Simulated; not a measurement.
## Relaxation: NiPtF6

Run with:

```bash
dft run input.yaml --threads 2 --pin off --max-ram 4096MiB --backend cpu --events-out ev --progress --plain --runs-dir out
```

The input file (plane waves):

```yaml
crystal:
  lattice:
    - [4.842274, -0.17296, 0.03624]
    - [-2.570925, 4.132938, 0.053905]
    - [-2.437546, 1.512225, 4.532566]
  atoms:
    - { symbol: Ni, position: [0.501943, 0.491894, 0.489821] }
    - { symbol: F, position: [0.221489, 0.120225, 0.722226] }
    - { symbol: F, position: [0.870459, 0.357459, 0.747652] }
    - { symbol: F, position: [0.596492, 0.751402, 0.743252] }
    - { symbol: F, position: [0.809031, 0.903522, 0.239539] }
    - { symbol: F, position: [0.099202, 0.617818, 0.253482] }
    - { symbol: F, position: [0.397877, 0.233742, 0.284817] }
    - { symbol: Pt, position: [0.994963, 0.989915, 0.013245] }
kpoints:
  mp_grid: { grid: [5, 5, 4], shift: [0.0, 0.5, 0.0] }
magnetization:
  spin_polarized: true
scf:
  occupations: { method: cold, width: 0.0911 }
  lower_state_search: "off"
hamiltonian:
  pseudopotentials: { kind: paw }
  xc: pbe
  hubbard:
    projectors: all-electron-ortho-atomic
    sites: [{ species: Ni, l: d, u_eff: 4.78 }]
basis:
  ecutwfc: 420
  fft_grid_basis: typed
relax:
  max_steps: 80
  f_tol: 0.03
output:
  forces: true
  stress: true
  eigenvalues: true
  bader: false
  populations: true
  elf: true
  write_potential: true
  volumetric_format: npy
  dos:
    e_range: [-12, 8]
    de: 0.05
    projected: { site_lists: { F: [F], Ni: [Ni], Pt: [Pt] } }
checkpoint:
  read: saved_state
```

Origin of the cell: a strained cell with displaced atoms, so it need not be a known compound.

The saved state is a converged single point of the same cell, with its larger moments on Ni1 up.

Steps:

```csv
step,ΔF (meV/atom),max force component (eV/Å),SCF iterations,step was
1,0.0,15.630,9,accepted
2,-379.5,3.273,11,accepted
3,-449.3,0.479,11,accepted
4,-451.1,0.027,6,accepted
5,-451.1,0.027,6,accepted
```

Step 1, with forces in eV/Å:

```xyz
8
Lattice="4.842 -0.173 0.036 -2.571 4.133 0.054 -2.438 1.512 4.533" Properties=species:S:1:pos:R:3:forces:R:3 pbc="T T T" step=1
Ni   -0.028    2.687    2.265   -0.959    2.739    0.701
F    -0.997    1.551    3.288   -0.280   -1.743    1.006
F     1.474    2.457    3.440   -0.292    2.048   -0.320
F    -0.855    4.126    3.431   -0.247   -0.225    0.325
F     1.011    3.957    1.164  -15.630    0.331   12.227
F    -1.726    2.920    1.186    1.527   -2.448    1.850
F     0.631    1.328    1.318    1.447   -1.766   -1.829
Pt    2.241    3.939    0.149   14.434    1.063  -13.961
```

Step 2, with forces in eV/Å:

```xyz
8
Lattice="4.842 -0.173 0.036 -2.571 4.133 0.054 -2.438 1.512 4.533" Properties=species:S:1:pos:R:3:forces:R:3 pbc="T T T" step=2
Ni   -0.056    2.678    2.292   -0.511    1.723    0.101
F    -0.905    1.393    3.307   -0.407   -0.995    1.014
F     1.519    2.608    3.432    0.313    0.681    0.131
F    -0.906    4.098    3.467   -0.066   -0.031    0.027
F     0.867    4.035    1.216   -3.273    0.449    1.939
F    -1.750    2.836    1.202    0.481   -0.688    0.282
F     0.700    1.361    1.235    0.980   -1.096   -1.250
Pt    2.281    3.955    0.090    2.483   -0.042   -2.243
```

Step 3, with forces in eV/Å:

```xyz
8
Lattice="4.842 -0.173 0.036 -2.571 4.133 0.054 -2.438 1.512 4.533" Properties=species:S:1:pos:R:3:forces:R:3 pbc="T T T" step=3
Ni   -0.069    2.704    2.306   -0.088    0.268    0.017
F    -0.835    1.319    3.441    0.096   -0.051   -0.002
F     1.607    2.681    3.434   -0.148    0.120   -0.117
F    -0.941    4.108    3.465   -0.013   -0.139   -0.164
F     0.694    4.119    1.161   -0.479   -0.056    0.337
F    -1.767    2.759    1.187    0.221   -0.157    0.158
F     0.783    1.333    1.157    0.130   -0.002    0.043
Pt    2.277    3.942    0.089    0.280    0.016   -0.271
```

Step 4, with forces in eV/Å:

```xyz
8
Lattice="4.842 -0.173 0.036 -2.571 4.133 0.054 -2.438 1.512 4.533" Properties=species:S:1:pos:R:3:forces:R:3 pbc="T T T" step=4
Ni   -0.075    2.717    2.308   -0.002    0.008   -0.003
F    -0.826    1.317    3.446   -0.011    0.003    0.008
F     1.594    2.686    3.434    0.017   -0.014    0.011
F    -0.944    4.108    3.451   -0.007    0.020    0.019
F     0.675    4.118    1.170    0.008   -0.005   -0.007
F    -1.746    2.749    1.182   -0.011    0.013   -0.011
F     0.794    1.329    1.162    0.004   -0.027   -0.014
Pt    2.279    3.941    0.087    0.003    0.004   -0.002
```

Step 5, with forces in eV/Å:

```xyz
8
Lattice="4.842 -0.173 0.036 -2.571 4.133 0.054 -2.438 1.512 4.533" Properties=species:S:1:pos:R:3:forces:R:3 pbc="T T T" step=5
Ni   -0.075    2.717    2.308   -0.002    0.007   -0.003
F    -0.826    1.317    3.446   -0.011    0.003    0.009
F     1.594    2.686    3.434    0.017   -0.012    0.011
F    -0.944    4.108    3.451   -0.009    0.020    0.018
F     0.675    4.118    1.170    0.007   -0.005   -0.007
F    -1.746    2.749    1.182   -0.011    0.011   -0.012
F     0.794    1.329    1.162    0.006   -0.027   -0.014
Pt    2.279    3.941    0.087    0.002    0.004   -0.002
```

```
Free energy lowered by                                  : 451.1 meV/atom
Final pressure                                          : 9.74 GPa
Relaxation steps listed                                 : 5
Gap on the mesh                                         : 2.21 eV
Site moments at the end (small spheres, which read low) : Ni1 +1.7 μB
Total moment                                            : 2.00 μB
```

Caveats: no spin-orbit coupling, though heavy elements are present; the SCF threshold is looser than advised for a stress; the given cell is far from equilibrium, with atoms too close or a volume far off; the magnetic state was chosen at the start cell and may not be the lowest after relaxing.

The run took 200 s of wall time on 2 CPU thread(s) of a shared host, from a saved density.
